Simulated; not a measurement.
## PbS2 (model cell, started as fluorite): a soft mode frozen in

Aim: this structure of PbS2 (model cell, started as fluorite) is to be tested for unstable modes, and one is followed downhill.

Calculated with an electronic-structure code; DFT PBEsol, scalar-relativistic, plane waves, PAW.

The structure was built from a prototype and need not be the compound's stable phase.

## (1) Set-up

The structure is cubic, space group Fm-3m (No. 225). Conventional cell: a = 6.648 Å, b = 6.648 Å, c = 6.648 Å, α = 90.00°, β = 90.00°, γ = 90.00°. Pb has 8 S at 2.88 Å nearest. Nearest to S lie 4 Pb at 2.88 Å. Farther neighbours and most contacts between anions are not listed.

Structure file:

```cif
data_structure
_symmetry_space_group_name_H-M 'P 1'
_symmetry_Int_Tables_number 1
_cell_length_a 4.7006
_cell_length_b 4.7006
_cell_length_c 4.7006
_cell_angle_alpha 60.000
_cell_angle_beta 60.000
_cell_angle_gamma 60.000
_cell_volume 73.44
loop_
_atom_site_label
_atom_site_type_symbol
_atom_site_fract_x
_atom_site_fract_y
_atom_site_fract_z
_atom_site_occupancy
Pb1 Pb 0.00000 0.00000 0.00000 1
S2 S 0.25000 0.25000 0.25000 1
S3 S 0.75000 0.75000 0.75000 1
```

## (2) Response at finite wavevector

The cell comes from relaxations at this level that are not shown. Stability and thermal properties need the whole zone. Linear response on a 4×4×4 q mesh gives force constants as far as a supercell of that size would.

Contents of input.yaml:

```yaml
crystal:
  lattice:
    - [0.0, 3.3238060899, 3.3238060899]
    - [3.3238060899, 0.0, 3.3238060899]
    - [3.3238060899, 3.3238060899, 0.0]
  atoms:
    - { symbol: Pb, position: [0.0, 0.0, 0.0] }
    - { symbol: S, position: [0.25, 0.25, 0.25] }
    - { symbol: S, position: [0.75, 0.75, 0.75] }
kpoints:
  mp_grid: { grid: [12, 12, 12] }
hamiltonian:
  xc: pbesol
scf:
  occupations: { method: methfessel_paxton, width: 0.15 }
output:
  eigenvalues: true
phonons:
  method: dfpt
  qmesh: [4, 4, 4]
  temperatures: { t_max: 1000, t_step: 50 }
  qpath:
    path:
      - [[0.0, 0.0, 0.0], [0.5, 0.0, 0.5], [0.625, 0.25, 0.625]]
      - [[0.375, 0.375, 0.75], [0.0, 0.0, 0.0], [0.5, 0.5, 0.5], [0.5, 0.25, 0.75], [0.5, 0.0, 0.5]]
    npoints: 10
```

On the command line:

```sh
$ dft run input.yaml --threads 4 --pin off --max-ram 7168MiB --backend cpu --events-out ev --progress --plain --runs-dir out
```

Numbers of over 12 decimals in the logs are rounded to 6 here.

Output:

```text
Warning: phonons: the dynamical matrix that this run interpolates holds no multipole term above the dipole-dipole one, and a site of this crystal is no centre of inversion, so its interpolated transverse optical and acoustic branches and sound speeds can stay off near Gamma, and the density of states and the thermodynamics with them. What a run solves at a wave vector of phonons.qpoints, Gamma apart, where the deck admits one, is free of this, and under fd what a larger phonons.supercell samples
Engine: dft, aarch64-unknown-linux-gnu
Pseudopotentials: kind: paw
Pseudopotential: Pb, paw, valence charge 14, recommended cutoff 420 eV (normal), Pb.paw
Pseudopotential: S, paw, valence charge 6, recommended cutoff 420 eV (normal), S.paw
Functional definition: PBEsol
  exchange = pbesol_x
  correlation = pbesol_c
Crystal: 3 atoms, lattice volume = 73.441 Å³
Basis set: ecut = 420 eV, 1459 PW (Γ), exchange–correlation on 64×64×64 points (8 copies of the dense FFT grid, shifted against one another)
Bands: 17, of which v1, the nominal top of the filled ones, is band 13 counted from 1 (12 counted from 0)
Symmetry: 48 space group operations
k-points: 72 of 1728
Non-local potential: Pb, projectors of the file, l = 0: 2, l = 1: 2, l = 2: 2, l = 3: 2
Non-local potential: S, projectors of the file, l = 0: 2, l = 1: 2, l = 2: 2
PAW form: soft (Blöchl's): semilocal exchange-correlation on the pseudo side does not see the compensation charge
PAW frozen core: Pb, regenerated for the run's functional, and the local potential with it (the file was generated under x = pbe(κ = 0.804, μ = 0.219515), c = pbe(β = 0.066725))
PAW frozen core: S, regenerated for the run's functional, and the local potential with it (the file was generated under x = pbe(κ = 0.804, μ = 0.219515), c = pbe(β = 0.066725))
PAW one-centre angular grid: Pb, 590 points (default); XC on 64 Gauss nodes
PAW one-centre angular grid: S, 110 points (default); XC on 64 Gauss nodes
Initial density: superposition of atomic densities (neutral atoms: chi_scale 0, normalization atom), corrected by the library's trained network
Initial wavefunctions: pseudopotential atomic-orbital guess
Functional: x = pbesol(κ = 0.804, μ = 0.123457), c = pbesol(β = 0.046)
SCF iter   1: F=—  HF=-13523.961316 eV  |F-HF|=—  |Δ(HF+E_count)|=         —  Δρ=5.95e-3  dr2=3.68e-2  ethr=1.77e-3  ⟨swp⟩=7.0  Hψ=6801  notcnv=0
preconditioner: auto → LDOS  [metal: Δε(μ)=0.009 eV  Ē_g=13.017 eV  σ=0.150 eV  W_gap=0.05  n_scr=14 (ndim 8)  ℏωp=22.1 eV  f_vac=0.047  D(μ)=4.28/eV (n_scr^D=50)  β→1.0]
SCF iter   2: F=—  HF=-13523.950727 eV  |F-HF|=—  |Δ(HF+E_count)|=   1.06e-2  S|Δr|=    0.00e0  Δρ=2.08e-3  dr2=6.00e-3  ethr=1.42e-4  ⟨swp⟩=2.1  Hψ=2308  notcnv=0
SCF iter   3: F=—  HF=-13523.949349 eV  |F-HF|=—  |Δ(HF+E_count)|=   1.38e-3  S|Δr|=    0.00e0  Δρ=9.81e-4  dr2=4.23e-4  ethr=2.31e-5  ⟨swp⟩=2.0  Hψ=2080  notcnv=0
SCF iter   4: F=—  HF=-13523.949240 eV  |F-HF|=—  |Δ(HF+E_count)|=   1.09e-4  S|Δr|=    0.00e0  Δρ=1.39e-4  dr2=1.82e-5  ethr=1.63e-6  ⟨swp⟩=2.0  Hψ=1888  notcnv=0
SCF iter   5: F=—  HF=-13523.949235 eV  |F-HF|=—  |Δ(HF+E_count)|=   4.45e-6  S|Δr|=    0.00e0  Δρ=2.52e-5  dr2=3.32e-7  ethr=6.99e-8  ⟨swp⟩=2.0  Hψ=2148  notcnv=0
SCF iter   6: F=—  HF=-13523.949236 eV  |F-HF|=—  |Δ(HF+E_count)|=   1.99e-7  S|Δr|=    0.00e0  Δρ=3.27e-6  dr2=1.16e-8  ethr=1.28e-9  ⟨swp⟩=2.1  Hψ=1724  notcnv=0
SCF iter   7: F=—  HF=-13523.949236 eV  |F-HF|=—  |Δ(HF+E_count)|=  2.89e-10  S|Δr|=    0.00e0  Δρ=4.15e-7  dr2=2.28e-10  ethr=4.46e-11  ⟨swp⟩=2.1  Hψ=2091  notcnv=0
SCF iter   8: F=-13523.949236 eV  HF=-13523.949236 eV  |F-HF|=3.64e-12  |Δ(HF+E_count)|=  7.09e-11  S|Δr|=    0.00e0  Δρ=8.05e-8  dr2=7.09e-12  ethr=1.00e-12  ⟨swp⟩=7.5  Hψ=7406  notcnv=0
SCF 1 converged in 8 iterations: F = -13523.949236 eV  dr2 = 7.09e-12
  greatest PAW one-centre occupation: 0.981 electrons in one spin orbital (limit 2), on the Pb atom at site 0 (counted from 0), in its partial waves of l = 2
Initial density: read from a saved state, or passed on in memory by an earlier SCF of this step, an earlier step, the calling program or the single point that the run made first
iter 1 solved again at ethr=5.94e-7 eV; its pass at ethr=3.10e-3 eV (dr2=1.54e-4 eV) is discarded
SCF iter   1: F=—  HF=-13523.949236 eV  |F-HF|=—  |Δ(HF+E_count)|=         —  Δρ=1.64e-6  dr2=9.16e-10  ethr=5.94e-7  ⟨swp⟩=3.4  Hψ=10023  notcnv=0
eigensolver tolerance schedule: the retry pair's looser diagonalisation over-reported the residual by 168566.59 of it (diagonalisation noise at an unbounded share of the residual, at the tolerance the schedule requests for it); recorded, not acted on — ethr = c·dr2/N_el stays at c = 1.0e-1
preconditioner: auto → LDOS  [metal: Δε(μ)=0.014 eV  Ē_g=12.999 eV  σ=0.150 eV  W_gap=0.08  n_scr=14 (ndim 8)  ℏωp=22.1 eV  f_vac=0.045  D(μ)=4.39/eV (n_scr^D=58)  β→1.0]
SCF iter   2: F=—  HF=-13523.949236 eV  |F-HF|=—  |Δ(HF+E_count)|=   5.71e-8  S|Δr|=    0.00e0  Δρ=2.19e-6  dr2=1.98e-9  ethr=3.52e-12  ⟨swp⟩=3.7  Hψ=3698  notcnv=0
SCF iter   3: F=—  HF=-13523.949236 eV  |F-HF|=—  |Δ(HF+E_count)|=  8.09e-10  S|Δr|=    0.00e0  Δρ=8.52e-7  dr2=2.41e-10  ethr=3.52e-12  ⟨swp⟩=2.0  Hψ=1891  notcnv=0
SCF iter   4: F=—  HF=-13523.949236 eV  |F-HF|=—  |Δ(HF+E_count)|=  8.00e-11  S|Δr|=    0.00e0  Δρ=4.90e-7  dr2=7.87e-11  ethr=1.00e-12  ⟨swp⟩=1.9  Hψ=1795  notcnv=0
SCF iter   5: F=—  HF=-13523.949236 eV  |F-HF|=—  |Δ(HF+E_count)|=  1.82e-11  S|Δr|=    0.00e0  Δρ=2.93e-7  dr2=2.85e-11  ethr=1.00e-12  ⟨swp⟩=1.0  Hψ=1224  notcnv=0
SCF iter   6: F=-13523.949236 eV  HF=-13523.949236 eV  |F-HF|=1.82e-12  |Δ(HF+E_count)|=  1.09e-11  S|Δr|=    0.00e0  Δρ=7.72e-8  dr2=1.96e-12  ethr=1.00e-12  ⟨swp⟩=1.4  Hψ=3165  notcnv=0
SCF 2 converged in 6 iterations: F = -13523.949236 eV  dr2 = 1.96e-12
phonons: the bands overlap, so this run is a metal and interpolates without the dipole-dipole term. If the crystal is really an insulator or semiconductor, its LO-TO splitting is missing
NSCF: frozen V_eff on 72 k-points
NSCF: frozen V_eff on 163 k-points
DFPT response loops at q = (0, 0, 0) (fractional): preconditioner auto → Kerker (q_TF=auto, 2.295 Å⁻¹) (partly filled bands, converged f_vac=0.045); β = 1.00, the filter's whole step (`scf.mixing.beta` (0.50) is not read by the response loops under this deck's `scf.mixing.preconditioner`; to damp them name `kerker` or `kerker_dos`, under which they read `scf.mixing.beta`, and type it under 1.00, their step now; both keys bind the ground state too); Broyden in place of MSR1
NSCF: frozen V_eff on 1872 k-points
DFPT response loops at q = (0, 0, 0.25) (fractional): mixed as the last ones told, above
NSCF: frozen V_eff on 952 k-points
DFPT response loops at q = (0, 0, -0.5) (fractional): mixed as the last ones told, above
NSCF: frozen V_eff on 1020 k-points
DFPT response loops at q = (0, 0.25, 0.25) (fractional): mixed as the last ones told, above
NSCF: frozen V_eff on 3456 k-points
DFPT response loops at q = (0, 0.25, -0.5) (fractional): mixed as the last ones told, above
NSCF: frozen V_eff on 1872 k-points
DFPT response loops at q = (0, 0.25, -0.25) (fractional): mixed as the last ones told, above
NSCF: frozen V_eff on 560 k-points
DFPT response loops at q = (0, -0.5, -0.5) (fractional): mixed as the last ones told, above
NSCF: frozen V_eff on 1020 k-points
DFPT response loops at q = (0.25, -0.5, -0.25) (fractional): mixed as the last ones told, above
SCF converged after 8 iterations
Stability not checked: this state was not tested for a lower state beside it, because cold or Methfessel-Paxton smearing, or corrected tetrahedra, fill the levels in a way that the test cannot read (fill_not_monotonic; see scf.lower_state_search)
Free energy (F): -13523.949236 eV
Harris-Foulkes:  -13523.949236 eV  (|F-HF|=3.64e-12)
Internal energy: -13523.948681 eV  (E = F + TS)
E sigma→0 (E₀):  -13523.949097 eV
Entropy (-TS):   -0.000554 eV (-0.185 meV/atom)
Fermi energy:    6.623675 eV
--- Per-component energies (eV) ---
  E_band       = -70.461720
  E_kinetic    = 498.304401
  E_local      = -1455.741570  (includes V_loc(G=0)·N_el)
  E_nonlocal   = 411.175227
  E_hartree    = 563.134595
  E_xc         = -408.660018
  E_vxc        = -304.092527  (∫ρ·V_xc dr)
  E_paw        = -11424.721980  (= ΣΔE_a)
  E_vpaw       = -346.376456  (= ΣTr[D̂ρ^β])
  E_aug_tail   = 0.000048  (compensation charges beyond the density's cutoff)
  E_ewald      = -1707.625400
  E_core_change = 0.186015  (= ΣΔE_core)
  E_smearing   = -0.000554  (= −TS)
  E_closure    = 0.000000  (closes the sum)
  Σ components = -13523.949236   (vs F -13523.949236, Δ=0.00e0)
--- Band table (eV; the first three rows and the last of 72) ---
  k-point 0: bands = [... 9 lower, 4.2991, 4.2991, 5.4891, 5.4891, 5.4891, 9.2650, 9.2650, 9.2650]
  k-point 1: bands = [... 9 lower, 4.2580, 4.2580, 5.4611, 5.4611, 5.8731, 9.3473, 9.3722, 9.3722]
  k-point 2: bands = [... 9 lower, 4.1557, 4.1557, 5.3776, 5.3776, 6.4880, 9.6849, 9.6849, 9.7027]
  k-point 71: bands = [... 9 lower, 4.2112, 4.2112, 6.3145, 6.9101, 7.0378, 11.1566, 12.0477, 12.0477]
--- Phonons (Γ-DFPT): 2 representative perturbations + reference (Σ response iterations 6) ---
  ASR residual: 6.092e-5 → 0.000e0 eV/Å²; symmetrization residual: 6.831e-6 eV/Å²
  ASR residual per site (eV/Å²): 4.24e-5 6.09e-5 6.09e-5
  Γ frequencies (cm⁻¹): 0.00 0.00 0.00 108.60 108.60 108.60 116.58 116.58 116.58
--- Phonons (arbitrary-q DFPT): 8 irreducible q on the 4×4×4 mesh ---
  q = [0.0000, 0.0000, 0.0000] (star 1, of the zone-centre solve; hermiticity 5.58e-6, symmetrization 6.43e-12): -0.00 -0.00 0.00 108.60 108.60 108.60 116.58 116.58 116.58
  q = [0.0000, 0.0000, 0.2500] (star 8, 2 solved perturbations on 936 of 1728 k-point pairs; hermiticity 2.94e-6, symmetrization 3.43e-7): -63.23 -63.23 -40.57 44.26 89.03 89.03 101.76 108.93 108.93
  q = [0.0000, 0.0000, -0.5000] (star 4, 2 solved perturbations on 476 of 1728 k-point pairs; hermiticity 8.91e-6, symmetrization 5.99e-6): -140.26 -86.24 -80.18 -80.18 74.46 74.46 80.18 99.31 99.31
  q = [0.0000, 0.2500, 0.2500] (star 6, 4 solved perturbations in 1608 linear systems a pass and spin channel, the states on 510 of 1728 k-point pairs; hermiticity 1.15e-6, symmetrization 7.22e-9): -84.95 -36.25 -36.25 28.79 75.38 75.38 91.50 129.37 129.37
  q = [0.0000, 0.2500, -0.5000] (star 24, 4 solved perturbations in 5328 linear systems a pass and spin channel, the states on 1728 of 1728 k-point pairs; hermiticity 1.33e-6, symmetrization 1.04e-7): -150.57 -90.55 -84.17 -34.22 7.58 32.86 86.98 115.46 121.73
  q = [0.0000, 0.2500, -0.2500] (star 12, 4 solved perturbations in 2892 linear systems a pass and spin channel, the states on 936 of 1728 k-point pairs; hermiticity 3.04e-6, symmetrization 2.02e-7): -94.90 -64.07 -44.12 -38.57 29.46 46.19 100.07 109.70 122.18
  q = [0.0000, -0.5000, -0.5000] (star 3, 4 solved perturbations in 886 linear systems a pass and spin channel, the states on 280 of 1728 k-point pairs; hermiticity 6.13e-7, symmetrization 4.91e-8): -217.12 -75.27 -75.27 -59.71 -59.71 62.86 80.92 116.35 116.35
  q = [0.2500, -0.5000, -0.2500] (star 6, 4 solved perturbations in 1544 linear systems a pass and spin channel, the states on 510 of 1728 k-point pairs; hermiticity 2.67e-6, symmetrization 3.25e-7): -159.97 -111.91 -63.90 -49.73 -49.73 70.45 96.06 96.06 112.54
  sum rule: each row above includes the acoustic sum rule's correction from the zone centre's row sums; it moved no ω² by more than (0.72 cm⁻¹)²
  mesh force constants: q→R imaginary residual 5.87e-18; ASR residual 6.092e-5 → 0.000e0 eV/Å²; symmetrization residual 1.776e-15 eV/Å²
  interpolated dispersion: 62 rows × 9 modes
  density of states and harmonic sums: on the 16×16×16 q-mesh, interpolated from the force constants of a 4×4×4 supercell (no non-analytic term)
  largest difference from the sums on the solved wave vectors: F 9.04e-2 eV, S 1.05e-4 and C_V 1.63e-5 eV/K
  zero-point energy: 0.026419 eV/cell   skipped modes (ω ≤ 0): 576, of them read as no rigid motion or as one in doubt: 573 (4.071e0 modes/cell left out, lowest -217.12 cm⁻¹)   left out of the sums: 4.52e-1 of the cell's modes: C_V's classical limit lies that fraction below 3 k_B per atom; for a crystal, a wire or a layer, F and S can be off by more, and a phonons.interpolated_qmesh denser along its periods is the remedy for the sampling
```

Elapsed: 10 min, on 4 threads of Arm Neoverse V1, shared host; peak memory 4 GiB.

In the SCF lines HF is the Harris–Foulkes energy and dr2 the Hartree energy of the density residual, in eV; the loop may stop once dr2 is under the threshold and the program's other checks hold. Hψ counts applications of the Hamiltonian.

This step gave:

| Property | Result |
| --- | --- |
| volume per atom | 24.48 Å³ |
| gap on the k-mesh | 0 eV |
| sum-rule residual before enforcement | 6.09e-5 eV/Å² |
| lowest frequency on the path | -217.1 cm⁻¹ |
| point group | m-3m |
| highest frequency on the path or at a solved wavevector | 129.4 cm⁻¹ |
| highest optical mode at the zone centre (no LO-TO term) | 116.6 cm⁻¹ |
| lowest optical zone-centre mode | 108.6 cm⁻¹ |
| lowest mode on the q mesh (acoustic modes at Γ apart) | -217.1 cm⁻¹ |

Frequencies (cm⁻¹) solved at each irreducible wavevector; negative means imaginary. Frequencies by wavevector, by row:

```csv
q in reciprocal lattice units,star,mode 1,mode 2,mode 3,mode 4,mode 5,mode 6,mode 7,mode 8,mode 9
0 0 0,1,0,0,0,108.6,108.6,108.6,116.6,116.6,116.6
0 0 0.25,8,-63.2,-63.2,-40.6,44.3,89,89,101.8,108.9,108.9
0 0 -0.5,4,-140.3,-86.2,-80.2,-80.2,74.5,74.5,80.2,99.3,99.3
0 0.25 0.25,6,-85,-36.2,-36.2,28.8,75.4,75.4,91.5,129.4,129.4
0 0.25 -0.5,24,-150.6,-90.5,-84.2,-34.2,7.6,32.9,87,115.5,121.7
0 0.25 -0.25,12,-94.9,-64.1,-44.1,-38.6,29.5,46.2,100.1,109.7,122.2
0 -0.5 -0.5,3,-217.1,-75.3,-75.3,-59.7,-59.7,62.9,80.9,116.3,116.3
0.25 -0.5 -0.25,6,-160,-111.9,-63.9,-49.7,-49.7,70.5,96.1,96.1,112.5
```

Interpolated from a 4×4×4 q mesh. Phonon branches along the path, in cm⁻¹:

```csv
point,branch 1,branch 2,branch 3,branch 4,branch 5,branch 6,branch 7,branch 8,branch 9
Γ,0,0,0,109,109,109,117,117,117
halfway,-85,-36,-36,29,75,75,92,129,129
X,-217,-75,-75,-60,-60,63,81,116,116
halfway,-203,-86,-84,-60,-55,70,76,115,117
U,-171,-91,-90,-61,-41,62,78,114,118
jump to K,-171,-91,-90,-61,-41,62,78,114,118
halfway,-65,-39,-24,-9,35,85,102,113,122
Γ,0,0,0,109,109,109,117,117,117
halfway,-63,-63,-41,44,89,89,102,109,109
L,-140,-86,-80,-80,74,74,80,99,99
halfway,-134,-95,-76,-48,-15,31,92,107,120
W,-160,-112,-64,-50,-50,70,96,96,112
halfway,-192,-96,-81,-64,-46,74,74,114,116
X,-217,-75,-75,-60,-60,63,81,116,116
```

The phonon branches as a text plot (rows in cm⁻¹):

```
    122 |**********************************          ****     ***
    108 |***            ********* **************  *************
     93 |  *********        ***  ****    *****  ************
     79 |   ****    ********    * **      *  *****          *****
     64 |           **** **    *                  **     ***  ***
     50 |       ****       *     *         **       **  *
     36 |      **            *******      **         **
     21 |    **  *          ***     *    *             *
      7 |*   **                      ****    *
     -8 | **                    *   **  *             **
    -22 |  ****            **   **** *   *
    -37 |      *  **      *  ****   *     * *           *   **
    -51 |       **  *  ***  ***   **       *          ******  **
    -66 |         ****************          ***     **  *********
    -80 |      *     ***   *   *             ***********    *****
    -94 |               ***                   *   **  ***    **
   -109 |                    **                     **   ****
   -123 |                   *                  *   ***
   -138 |       *                               ***   **
   -152 |                  *                            **
   -167 |        *        *                               **
   -181 |                *                                  **
   -195 |         **    *                                     *
   -210 |           ****                                       **
         Γ           X  U|K            Γ         L        W     X
```

Symmetry leaves 8 wavevectors to solve. The lowest mode among them, the acoustic zeros apart, lies at q = (0, -0.5, -0.5) and is imaginary, 217.1i cm⁻¹, so the energy falls along it.

## (3) The mode frozen in, largest atomic shift 0 Å

The mode followed lies at q = (0.25, -0.5, -0.25) with frequency 160.0i cm⁻¹, one of the unstable modes though not the softest. At small amplitude the distorted cell has space group no. 142 by a symmetry search on the positions. The undistorted cell that holds it gives the zero of energy on the same k mesh.

System of this step: PbS2 (model cell, started as fluorite). Symmetry: Fm-3m, No. 225, cubic system. The conventional cell has a = 6.648 Å, b = 6.648 Å, c = 6.648 Å, α = 90.00°, β = 90.00°, γ = 90.00°. Nearest to Pb lie 8 S at 2.88 Å. Nearest to S lie 4 Pb at 2.88 Å. Farther neighbours and most contacts between anions are not listed.

Contents of input.yaml:

```yaml
crystal:
  lattice:
    - [0.0, 0.0, -6.6476121797]
    - [6.6476121797, 0.0, 0.0]
    - [3.3238060899, -6.6476121797, -3.3238060899]
  atoms:
    - { symbol: Pb, position: [0.5, 0.5, 0.0] }
    - { symbol: Pb, position: [0.0, 0.0, 0.0] }
    - { symbol: Pb, position: [0.25, 0.75, 0.5] }
    - { symbol: Pb, position: [0.75, 0.25, 0.5] }
    - { symbol: S, position: [0.625, 0.625, 0.25] }
    - { symbol: S, position: [0.125, 0.125, 0.25] }
    - { symbol: S, position: [0.375, 0.875, 0.75] }
    - { symbol: S, position: [0.875, 0.375, 0.75] }
    - { symbol: S, position: [0.375, 0.375, 0.75] }
    - { symbol: S, position: [0.875, 0.875, 0.75] }
    - { symbol: S, position: [0.125, 0.625, 0.25] }
    - { symbol: S, position: [0.625, 0.125, 0.25] }
kpoints:
  mp_grid: { grid: [6, 6, 6] }
hamiltonian:
  xc: pbesol
scf:
  occupations: { method: methfessel_paxton, width: 0.15 }
output:
  forces: true
  stress: true
  eigenvalues: true
```

Output:

```text
[...]
Crystal: 12 atoms, lattice volume = 293.763 Å³
Basis set: ecut = 420 eV, 5783 PW (Γ), exchange–correlation on 90×90×120 points (8 copies of the dense FFT grid, shifted against one another)
Bands: 64, of which v1, the nominal top of the filled ones, is band 52 counted from 1 (51 counted from 0)
Symmetry: 64 space group operations
[...]
k-points: 30 of 216
[...]
k-point 0: bands = [... 48 lower, 6.3143, 6.8537, 6.8537, 6.9099, 6.9099, 7.0377, 7.0377, 7.1023, ... 8 higher]
  k-point 1: bands = [... 48 lower, 6.1129, 6.7771, 6.7771, 6.8499, 6.8917, 6.8917, 7.0580, 7.0580, ... 8 higher]
  k-point 2: bands = [... 48 lower, 6.3432, 6.3432, 6.5721, 6.5721, 6.8647, 6.8647, 7.0892, 7.0892, ... 8 higher]
  k-point 29: bands = [... 48 lower, 5.4428, 5.4428, 6.1754, 6.1754, 7.0524, 7.0524, 7.3429, 7.3429, ... 8 higher]
[key lines of the parts left out:]
SCF converged after 6 iterations
Free energy (F): -54095.789622 eV
Fermi energy:    6.621577 eV
P = ⅓ Tr σ = 0.0031 GPa (0.031 kbar)
```

Wall time 9.8 s (4 threads); peak memory 0.99 GiB; 38 s of CPU time.

Numbers from this step:

```yaml
pressure: 0.003103 GPa
energy_from_the_undistorted_cell: 0 meV/atom
```

The run ends at a pressure of 0.00 GPa.

(Part 1 of 3 ends here.)

[Logs are printed without paths, hosts, clocks, repeated set-up lines and the standing remarks that a program may print on its own settings, such as how far it seeks lower states.]

[Hosts, paths, dates, database ids (printed as entryN), source tags and the programs' standing remarks are cut or masked in the printed files.]
